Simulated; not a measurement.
ScSbSe3: competing structures

Computed with DFT PBE, scalar-relativistic, plane waves, PAW. Settings: cutoff 420 eV, Γ-centred meshes spaced at most about 0.3 Å⁻¹, and about 0.25 Å⁻¹ or finer for metals (2π included), Gaussian smearing. Spin is collinear in cells that carry moments; the others ran without spin or lost their moments.

Energies over the elements count from the elements' standard structures at the same level, with no fitted energy shifts.

These are static total energies at zero pressure. Only the structures computed here compete, so a lower one can exist. No dispersion correction is applied, so the spacing and binding between layers, chains or molecules are poorly described (P4mm), and this can change margins and order among such cells. Spin–orbit coupling, which can matter for Sb, is left out. The reference form of Se is held partly by dispersion forces, which this level lacks. The magnetic state reached may not be the lowest.

Invented guesses were relaxed alike, and ends that match in structure, energy and magnetic state were merged. ΔE counts from the first row. Coordination counts Se atoms around Sb and Sc (those within 1.25 times the shortest such distance or 1.15 times the sum of covalent radii, 1.27 where that leaves under three; a plus sign parts nearer from farther groups; the shortest distance is added where it exceeds 1.18 times the sum of covalent radii). The ends were matched against large subsets of the Crystallography Open Database and the Materials Project, so a missing match doesn't prove that a structure is unreported.

```tsv
#	reached from	type and space group	atoms	Å³/atom	coordination	ΔE (meV/atom)	gap on mesh (eV)	moments	in databases
1	random cell	P4mm (No. 99)	5	27.7	Sc 5, Sb 4	0	0.00	none	no match
2	TmBRh3 type (Pm-3m)	cubic perovskite, Pm-3m (No. 221)	5	27.0	Sc 6, Sb 12 from 3.6 Å	205	0.00	none	no match
3	random cell	P-6m2 (No. 187)	5	25.2	Sc 2+6, Sb 6+6 from 3.3 Å	375	0.00	none	no match
4	random cell	P6/mmm (No. 191)	5	31.5	Sc 6, Sb 12 from 4.0 Å	466	0.00	none	no match
5	Sm3InN type (Pm-3m)	cubic perovskite, Pm-3m (No. 221)	5	29.1	Sc 12 from 3.7 Å, Sb 6	604	0.00	parallel, 0.4 μB	no match
6	random cell	P4/mmm (No. 123)	5	26.5	Sc 10 from 4.0 Å, Sb 2	705	0.00	none	no match
```

The lowest: Space group P4mm (No. 99), tetragonal, a = 4.042 Å, c = 8.491 Å. Around Sc lie 5 Se at 2.65–2.72 Å; Sb is surrounded by 4 Se at 2.92 Å; around Se on a site of symmetry 4mm lie 1 Sc at 2.65 Å and 4 Sb at 2.92 Å; Se on a site of symmetry 2mm is surrounded by 2 Sc at 2.72 Å and 4 Se at 2.86 Å. Its energy over the elements is −0.55 eV/atom. A negative formation energy is needed for stability but isn't enough: competing phases decide. An observed structure of this formula, if there is one, may be missing.

```
Sc Sb Se
1.0
     4.04175    0.00000    0.00000
     0.00000    4.04175    0.00000
     0.00000    0.00000    8.49064
Sc Sb Se
1 1 3
Direct
  0.00000 0.00000 0.79842
  0.50000 0.50000 0.55454
  0.00000 0.00000 0.48574
  0.50000 0.00000 0.01364
  0.00000 0.50000 0.01364
```

The second: Space group Pm-3m (No. 221), cubic, a = 5.127 Å. Sc is surrounded by 6 Se at 2.56 Å; Sb has 12 Se at 3.63 Å; Se has 2 Sc at 2.56 Å, 4 Sb at 3.63 Å and 8 Se at 3.63 Å. Counting Se atoms around Sb and Sc, the first has Sc 5, Sb 4 and the second has Sc 6, Sb 12 from 3.6 Å. Cells relaxed within their symmetry can be saddle points. Some structure types and database cells were kept out of the candidates from the start, so a known form may be missing.
